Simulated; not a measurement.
A crystal relaxed with r2SCAN in a plane-wave code has space group I-42d (No. 122) and a = 6.243 Å, c = 12.474 Å.

```tsv
atom	site	x	y	z
Xx	4a	0.0000	0.5000	0.2500
Ga	8d	0.2604	0.7500	0.6250
Bi	4b	0.5000	0.0000	0.2500
```

With r2SCAN the gap is 0.01 eV and direct, at Γ. (With 0.02 eV of smearing so small a gap leaves both edges partly filled, and it could close between the points sampled.) PBE gives no gap: the lowest nominally empty band dips 0.03 eV below the top of the last filled one (its bottom at X, the top at Γ), so the cell is a metal or semimetal at this level. Meshes: r2SCAN 6×6×6, PBE 6×6×6.

Task: Which element is Xx?
A. V
B. As
C. Sb
D. N

Result: C. Xx is Sb: Ga₂BiSb, ordered on the zincblende lattice (I-42d) with 8 atoms a cell. Sb is surrounded by 4 Ga at 2.67 Å; Ga is surrounded by 2 Sb at 2.67 Å and 2 Bi at 2.74 Å; Bi is surrounded by 4 Ga at 2.74 Å.

Values at 0 K without nuclear motion; spin polarisation is off, and the phase may be a hypothetical one.

Spin-orbit coupling is left out; in compounds of Pb, Bi, Tl or Hg it can lower a gap by up to about 1 eV, split its edges or invert the bands.

Wall time of the runs with 8 atoms in the input: r2SCAN single point, 38 s; PBE band structure, 44 s; PBE relaxation, 73 s; r2SCAN relaxation, 2.2 min. They ran on 2 threads of AMD EPYC 7R13 (Zen 3). The times give a sense of scale, and aren't a controlled comparison. The hosts were shared, so the times are rough. The program was a development build.
